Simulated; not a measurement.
input.yaml

```yaml
crystal:
  lattice:
    - [-4.4083593945, 4.4164866765, 1.8199989876]
    - [4.4164866765, -4.4083593945, 1.8199989876]
    - [2.3100851592, 2.3100851592, -1.8051138557]
  atoms:
    - { symbol: Na, position: [0.000164548, 0.999835452, 1.0] }
    - { symbol: Na, position: [0.749835452, 0.250164548, 0.5] }
hamiltonian:
  xc: pbe
  pseudopotentials:
    kind: paw_fr
    paw:
      Na: "pseudopotentials/Na.paw"
basis:
  ecutwfc: 420
  fft_grid_basis: typed
kpoints:
  mp_grid: { grid: [10, 10, 10], shift: [0, 0, 0] }
magnetization:
  noncollinear: true
  spin_orbit: true
scf:
  occupations: { method: fermi_dirac, width: 0.1 }
output:
  write_density: true
  write_potential: true
  elf: true
  volumetric_format: npy
```

and its output:

```
Engine: dft, x86_64-unknown-linux-gnu
Pseudopotentials: kind: paw_fr
Pseudopotential: Na, paw_fr, valence charge 9, recommended cutoff 420 eV (normal) 
Functional definition: PBE
  parameter kappa = 0.804
  parameter beta = 0.06672455060314922
  exchange = pbe_x(kappa = kappa, mu = beta*pi^2/3)
  correlation = pbe_c(beta = beta)
non-collinear run that drives no moment, with spin-orbit: no starting moment large enough to seed its density (crystal.atoms[].spin), no starting occupations that ask for one, no magnetisation constraint and no magnetic field, so the semilocal B_xc is pinned to zero
Crystal: 2 atoms, lattice volume = 74.335 Å³
Basis set: ecut = 420 eV, 1457 PW (Γ)
Bands: 26, of which v1, the nominal top of the filled ones, is band 18 counted from 1 (17 counted from 0)
Symmetry: 4 space group operations + 4 with time reversal
Magnetic group: BNS 15.86 (UNI 93), of the structure as read, at distance tolerance 4.2e-5 Å
k-points: 282 of 1000
Projection manifold: j_resolved (fully-relativistic pseudo-atomic orbitals)
Non-local potential: Na, projectors of the file, l = 0: 3, l = 1: 4, l = 2: 2
PAW form: soft (Blöchl's): semilocal exchange-correlation on the pseudo side does not see the compensation charge
PAW one-centre angular grid: Na, 110 points (default); XC on 185 of its mesh's 2595 points in the sphere
Initial density: superposition of atomic densities (chi_scale 0.1, normalization cell)
Initial wavefunctions: pseudopotential atomic-orbital guess
Functional: x = pbe(κ = 0.804, μ = 0.2195149727645171), c = pbe(β = 0.06672455060314922)
SCF iter   1: F=—  HF=-2972.880881 eV  |F-HF|=—  |Δ(HF+E_count)|=         —  Δρ=4.13e-3  dr2=2.40e-2  dr2_m=0.00e0 (ungated)  ethr=3.10e-3  |M|=0.00e0 ∫|m|=0.00e0 μB  |m|>n=0.0e0 m-floor=0.0e0 τ_xc=0.0e0  β_m=0.30  ⟨swp⟩=8.4  Hψ=20433  notcnv=0  defer=86
spin=Noncollinear: Kerker preconditioning applied to the charge; magnetization (m_x, m_y, m_z) channels mix plain (no charge-response kernel on spin).
SCF iter   2: F=—  HF=-2972.878839 eV  |F-HF|=—  |Δ(HF+E_count)|=   2.04e-3  Δρ=3.29e-3  dr2=1.63e-2  dr2_m=0.00e0 (ungated)  ethr=1.33e-4  |M|=0.00e0 ∫|m|=0.00e0 μB  |m|>n=0.0e0 m-floor=0.0e0 τ_xc=0.0e0  β_m=0.52  ⟨swp⟩=1.0  Hψ=4798  notcnv=0  defer=136
SCF iter   3: F=—  HF=-2972.876631 eV  |F-HF|=—  |Δ(HF+E_count)|=   2.21e-3  Δρ=1.15e-3  dr2=2.02e-3  dr2_m=0.00e0 (ungated)  ethr=9.05e-5  |M|=0.00e0 ∫|m|=0.00e0 μB  |m|>n=0.0e0 m-floor=0.0e0 τ_xc=0.0e0  β_m=0.66  ⟨swp⟩=1.0  Hψ=3535  notcnv=0  defer=136
SCF iter   4: F=—  HF=-2972.876384 eV  |F-HF|=—  |Δ(HF+E_count)|=   2.47e-4  Δρ=1.62e-4  dr2=2.04e-5  dr2_m=0.00e0 (ungated)  ethr=1.12e-5  |M|=0.00e0 ∫|m|=0.00e0 μB  |m|>n=0.0e0 m-floor=0.0e0 τ_xc=0.0e0  β_m=0.83  ⟨swp⟩=2.0  Hψ=5227  notcnv=0  defer=136
SCF iter   5: F=—  HF=-2972.876407 eV  |F-HF|=—  |Δ(HF+E_count)|=   2.28e-5  Δρ=5.32e-5  dr2=2.85e-6  dr2_m=0.00e0 (ungated)  ethr=1.13e-7  |M|=0.00e0 ∫|m|=0.00e0 μB  |m|>n=0.0e0 m-floor=0.0e0 τ_xc=0.0e0  β_m=0.92  ⟨swp⟩=1.8  Hψ=3832  notcnv=0  defer=136
SCF iter   6: F=—  HF=-2972.876408 eV  |F-HF|=—  |Δ(HF+E_count)|=   1.24e-6  Δρ=1.97e-5  dr2=3.52e-7  dr2_m=0.00e0 (ungated)  ethr=1.58e-8  |M|=0.00e0 ∫|m|=0.00e0 μB  |m|>n=0.0e0 m-floor=0.0e0 τ_xc=0.0e0  β_m=0.96  ⟨swp⟩=2.8  Hψ=6119  notcnv=0  defer=136
SCF iter   7: F=-2972.876408 eV  HF=-2972.876408 eV  |F-HF|=6.29e-9  |Δ(HF+E_count)|=   2.61e-7  Δρ=2.73e-6  dr2=6.45e-9  dr2_m=0.00e0 (ungated)  ethr=5.56e-10  |M|=0.00e0 ∫|m|=0.00e0 μB  |m|>n=0.0e0 m-floor=0.0e0 τ_xc=0.0e0  ⟨swp⟩=5.3  Hψ=12276  notcnv=0
SCF 1 converged in 7 iterations: F = -2972.876408 eV  dr2 = 6.45e-9
SCF converged after 7 iterations
Magnetization: |M| = 0.0000 μB,  M = (+0.0000, +0.0000, +0.0000) μB
Absolute magnetization: 0.0000 μB (∫|m|)
  site 0: m = (+0.0000, +0.0000, +0.0000) μB, |m| = 0.0000 μB  (R = 1.50 Å)
  site 1: m = (+0.0000, +0.0000, +0.0000) μB, |m| = 0.0000 μB  (R = 1.50 Å)
Free energy (F): -2972.876408 eV
Harris-Foulkes:  -2972.876408 eV  (|F-HF|=6.29e-9)
Internal energy: -2972.844524 eV  (E = F + TS)
E sigma→0 (E₀):  -2972.860466 eV
Entropy (-TS):   -0.031884 eV (-15.942 meV/atom)
Fermi energy:    1.710375 eV
--- Per-component energies (eV) ---
  E_band       = -482.591318
  E_kinetic    = 240.336327
  E_local      = -2889.411345  (includes V_loc(G=0)·N_el)
  E_nonlocal   = 230.192837
  E_hartree    = 1057.325051
  E_xc         = -76.697605
  E_vxc        = -98.545683  (∫ρ·V_xc dr)
  E_paw        = -526.346160  (= ΣΔE_a)
  E_vpaw       = -79.813497  (= ΣTr[D̂ρ^β])
  E_aug_tail   = -0.000060  (compensation charges beyond the density's cutoff)
  E_ewald      = -1008.243569
  E_smearing   = -0.031884  (= −TS)
  E_closure    = -0.000000  (closes the sum)
  Σ components = -2972.876408   (vs F -2972.876408, Δ=0.00e0)
--- Band table (eV; the first three rows and the last of 282) ---
  k-point 0: bands = ["-51.2795", "-51.2795", "-51.2776", "-51.2776", "-23.3185", "-23.3185", "-23.3029", "-23.3029", "-23.1485", "-23.1485", "-23.1271", "-23.1271", "-23.1241", "-23.1241", "-23.1238", "-23.1238", "-1.5402", "-1.5402", "2.1507", "2.1507", "2.5143", "2.5143", "11.6190", "11.6190", "12.1936", "12.1936"]
  k-point 1: bands = ["-51.2793", "-51.2793", "-51.2775", "-51.2775", "-23.3189", "-23.3189", "-23.3041", "-23.3041", "-23.1486", "-23.1486", "-23.1286", "-23.1286", "-23.1260", "-23.1260", "-23.1242", "-23.1242", "-1.3953", "-1.3953", "2.2799", "2.2799", "2.6558", "2.6558", "9.5097", "9.5097", "11.8178", "11.8178"]
  k-point 2: bands = ["-51.2789", "-51.2789", "-51.2774", "-51.2774", "-23.3198", "-23.3198", "-23.3077", "-23.3077", "-23.1488", "-23.1488", "-23.1327", "-23.1327", "-23.1304", "-23.1304", "-23.1257", "-23.1257", "-0.9630", "-0.9630", "2.6679", "2.6679", "3.0704", "3.0704", "7.3252", "7.3252", "10.5077", "10.5077"]
  k-point 281: bands = ["-51.2773", "-51.2773", "-51.2773", "-51.2773", "-23.3206", "-23.3206", "-23.3206", "-23.3206", "-23.1497", "-23.1497", "-23.1497", "-23.1497", "-23.1313", "-23.1313", "-23.1313", "-23.1313", "2.6757", "2.6757", "2.6757", "2.6757", "3.1838", "3.1838", "3.1838", "3.1838", "9.0401", "9.0401"]
```

Command:

```sh
dft run input.yaml --threads 1 --pin off --max-ram 3584MiB --backend cpu --events-out ev --progress --plain --runs-dir out
```

On 1 thread of Intel(R) Xeon(R) Platinum 8259CL CPU @ 2.50GHz (Skylake/Cascade Lake) (shared host) this took about 140 s of wall time and 130 s of CPU time.
